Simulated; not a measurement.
Method: DFT PBE, scalar-relativistic, plane waves, PAW. All cells share a 420 eV cutoff and Γ-centred k meshes spaced about 0.3 Å⁻¹ or finer (0.25 for metals, 2π included). No spin polarisation.

These are static total energies at zero pressure.

Two relaxed structures of PC:

1.

```
CELL_PARAMETERS angstrom
2.90391 0.00000 0.00000
-1.45195 2.51486 0.00000
0.00000 0.00000 8.19315
ATOMIC_POSITIONS crystal
P 0.66667 0.33333 0.80088
P 0.33333 0.66667 0.19912
C 0.00000 0.00000 0.09301
C 0.00000 0.00000 0.90699
```

2.

```
CELL_PARAMETERS angstrom
1.44789 0.83594 8.07181
-1.44789 0.83594 8.07181
0.00000 -1.67188 8.07181
ATOMIC_POSITIONS crystal
P 0.40141 0.40141 0.40141
P 0.26523 0.26523 0.26523
C 0.03205 0.03205 0.03205
C 0.96792 0.96792 0.96792
```

Task: Which would you expect to be lower, and how large is the difference?

Result: Cell 1 is lower, by 17 meV/atom. Cell 1 has space group P-3m1 (No. 164), 15.0 Å³/atom and a gap of 1.84 eV on its mesh; cell 2 has space group R3m (No. 160), 14.7 Å³/atom and a gap of 1.80 eV. Counting C atoms around P (those within 1.25 times the shortest such distance or 1.15 times the sum of covalent radii, 1.27 where that leaves under three), cell 1 and cell 2 both have P 3. Cell 1 and cell 2 both hold C–C pairs. Even the lower one lies +0.36 eV/atom against the reference forms of the elements (uncorrected), so neither is stable at this level. Both come from trial cells of a structure search.

Weakly bound directions are ill-defined at this level, which has no dispersion term (P-3m1, R3m), and this can change margins and order among such cells. Kohn–Sham gaps at this level usually fall short of measured ones. With atoms moved at random, cell 1 and cell 2 came back.

Wall time of the runs, where recorded: PBE cell relaxation (2 runs, 4 atoms), 4.5 s to 1.7 min each on one thread; PBE phonon run, 67 s on 3 threads. They ran on Intel Xeon 6975P-C (Granite Rapids). Launch command of the longest: `dft run input.yaml --threads 1 --pin off --max-ram 2560MiB --backend cpu --events-out ev --progress --plain --runs-dir out`. This isn't a like-for-like benchmark. The hosts were shared with other jobs. The program was a development build.
